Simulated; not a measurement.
An input:

```yaml
crystal:
  lattice:
    - [2.4325784454, 0.0, 0.0]
    - [-1.2162892227, 2.1066747304, 0.0]
    - [0.0, 0.0, 3.9226422439]
  atoms:
    - { symbol: Mn, position: [0.3333333333, 0.6666666667, 0.25] }
    - { symbol: Mn, position: [0.6666666667, 0.3333333333, 0.75] }
hamiltonian:
  xc: lda
  pseudopotentials:
    kind: paw_fr
    paw:
      Mn: "pseudopotentials/Mn.paw"
basis:
  ecutwfc: 420
  fft_grid_basis: typed
kpoints:
  mp_grid: { grid: [15, 15, 8], shift: [0, 0, 0] }
magnetization:
  noncollinear: true
  spin_orbit: true
scf:
  occupations: { method: fermi_dirac, width: 0.1 }
```

Output

```
Warning: the record states the generating functional pbe (its physics header spells it `PBE`), which answers neither for hamiltonian.xc's functional nor for the lda family's — results may be inconsistent (PPs are generated against a specific XC)
Engine: dft, x86_64-unknown-linux-gnu
Pseudopotentials: kind: paw_fr
Pseudopotential: Mn, paw_fr, valence charge 15, recommended cutoff 420 eV (normal) 
Functional definition: SPW92
  exchange = slater_x
  correlation = pw_c
non-collinear run that drives no moment, with spin-orbit: no starting moment large enough to seed its density (crystal.atoms[].spin), no starting occupations that ask for one, no magnetisation constraint and no magnetic field, so the semilocal B_xc is pinned to zero
Crystal: 2 atoms, lattice volume = 20.102 Å³
Basis set: ecut = 420 eV, 391 PW (Γ)
Bands: 38, of which v1, the nominal top of the filled ones, is band 30 counted from 1 (29 counted from 0)
Symmetry: 24 space group operations + 24 with time reversal
Magnetic group: BNS 194.264 (UNI 1494), of the structure as read, at distance tolerance 2.7e-5 Å
k-points: 135 of 1800
Projection manifold: j_resolved (fully-relativistic pseudo-atomic orbitals)
Non-local potential: Mn, projectors of the file, l = 0: 3, l = 1: 4, l = 2: 6, l = 3: 2
PAW form: soft (Blöchl's): semilocal exchange-correlation on the pseudo side does not see the compensation charge
PAW frozen core: Mn, regenerated for the run's functional, and the local potential with it (the file was generated under x = pbe(κ = 0.804, μ = 0.2195149727645171), c = pbe(β = 0.06672455060314922))
PAW one-centre angular grid: Mn, 590 points (default); XC on 64 Gauss nodes
Initial density: superposition of atomic densities (chi_scale 0.1, normalization cell)
Initial wavefunctions: pseudopotential atomic-orbital guess
Functional: x = slater, c = lda
SCF iter   1: F=—  HF=-7683.883053 eV  |F-HF|=—  |Δ(HF+E_count)|=         —  Δρ=1.50e-1  dr2=3.03e0  dr2_m=0.00e0 (ungated)  ethr=3.10e-3  |M|=0.00e0 ∫|m|=0.00e0 μB  |m|>n=0.0e0 m-floor=0.0e0 τ_xc=0.0e0  β_m=0.30  ⟨swp⟩=7.6  Hψ=12320  notcnv=0
SCF iter   2: F=—  HF=-7683.189537 eV  |F-HF|=—  |Δ(HF+E_count)|=   6.94e-1  Δρ=6.26e-2  dr2=5.79e-1  dr2_m=0.00e0 (ungated)  ethr=3.10e-3  |M|=0.00e0 ∫|m|=0.00e0 μB  |m|>n=0.0e0 m-floor=0.0e0 τ_xc=0.0e0  β_m=0.39  ⟨swp⟩=3.3  Hψ=5160  notcnv=0
SCF iter   3: F=—  HF=-7683.004776 eV  |F-HF|=—  |Δ(HF+E_count)|=   1.85e-1  Δρ=1.22e-2  dr2=8.48e-3  dr2_m=0.00e0 (ungated)  ethr=1.93e-3  |M|=0.00e0 ∫|m|=0.00e0 μB  |m|>n=0.0e0 m-floor=0.0e0 τ_xc=0.0e0  β_m=0.60  ⟨swp⟩=2.1  Hψ=3988  notcnv=0
SCF iter   4: F=—  HF=-7683.006999 eV  |F-HF|=—  |Δ(HF+E_count)|=   2.22e-3  Δρ=5.01e-3  dr2=2.55e-3  dr2_m=0.00e0 (ungated)  ethr=2.83e-5  |M|=0.00e0 ∫|m|=0.00e0 μB  |m|>n=0.0e0 m-floor=0.0e0 τ_xc=0.0e0  β_m=0.80  ⟨swp⟩=2.5  Hψ=5650  notcnv=0
SCF iter   5: F=—  HF=-7683.008368 eV  |F-HF|=—  |Δ(HF+E_count)|=   1.37e-3  Δρ=1.65e-3  dr2=3.21e-4  dr2_m=0.00e0 (ungated)  ethr=8.49e-6  |M|=0.00e0 ∫|m|=0.00e0 μB  |m|>n=0.0e0 m-floor=0.0e0 τ_xc=0.0e0  β_m=0.74  ⟨swp⟩=2.0  Hψ=3994  notcnv=0
SCF iter   6: F=—  HF=-7683.008285 eV  |F-HF|=—  |Δ(HF+E_count)|=   8.35e-5  Δρ=1.58e-4  dr2=1.66e-6  dr2_m=0.00e0 (ungated)  ethr=1.07e-6  |M|=0.00e0 ∫|m|=0.00e0 μB  |m|>n=0.0e0 m-floor=0.0e0 τ_xc=0.0e0  β_m=0.67  ⟨swp⟩=2.8  Hψ=4496  notcnv=0
SCF iter   7: F=—  HF=-7683.008284 eV  |F-HF|=—  |Δ(HF+E_count)|=   1.11e-6  Δρ=4.46e-5  dr2=2.38e-7  dr2_m=0.00e0 (ungated)  ethr=3.33e-10  |M|=0.00e0 ∫|m|=0.00e0 μB  |m|>n=0.0e0 m-floor=0.0e0 τ_xc=0.0e0  β_m=0.73  ⟨swp⟩=3.7  Hψ=7522  notcnv=0
SCF iter   8: F=-7683.008283 eV  HF=-7683.008283 eV  |F-HF|=1.16e-9  |Δ(HF+E_count)|=   9.35e-8  Δρ=3.44e-6  dr2=1.22e-9  dr2_m=0.00e0 (ungated)  ethr=3.33e-10  |M|=0.00e0 ∫|m|=0.00e0 μB  |m|>n=0.0e0 m-floor=0.0e0 τ_xc=0.0e0  ⟨swp⟩=3.0  Hψ=6091  notcnv=0
SCF 1 converged in 8 iterations: F = -7683.008283 eV  dr2 = 1.22e-9
SCF converged after 8 iterations
Magnetization: |M| = 0.0000 μB,  M = (+0.0000, +0.0000, +0.0000) μB
Absolute magnetization: 0.0000 μB (∫|m|)
  site 0: m = (+0.0000, +0.0000, +0.0000) μB, |m| = 0.0000 μB  (R = 1.00 Å)
  site 1: m = (+0.0000, +0.0000, +0.0000) μB, |m| = 0.0000 μB  (R = 1.00 Å)
Free energy (F): -7683.008283 eV
Harris-Foulkes:  -7683.008283 eV  (|F-HF|=1.16e-9)
Internal energy: -7682.921070 eV  (E = F + TS)
E sigma→0 (E₀):  -7682.964677 eV
Entropy (-TS):   -0.087214 eV (-43.607 meV/atom)
Fermi energy:    21.447679 eV
--- Per-component energies (eV) ---
  E_band       = -272.373756
  E_kinetic    = 622.583537
  E_local      = -2991.924127  (includes V_loc(G=0)·N_el)
  E_nonlocal   = 481.236406
  E_hartree    = 1250.300183
  E_xc         = -232.464681
  E_vxc        = -299.293243  (∫ρ·V_xc dr)
  E_paw        = -2477.579070  (= ΣΔE_a)
  E_vpaw       = -585.574255  (= ΣTr[D̂ρ^β])
  E_aug_tail   = -0.000020  (compensation charges beyond the density's cutoff)
  E_ewald      = -4335.844367
  E_core_change = 0.771069  (= ΣΔE_core)
  E_smearing   = -0.087214  (= −TS)
  E_closure    = 0.000000  (closes the sum)
  Σ components = -7683.008283   (vs F -7683.008283, Δ=0.00e0)
```

Time and hardware: the run behind this (2 atoms in its input) took 4.4 s of wall time on 2 threads (processor not recorded). The program was a development build.
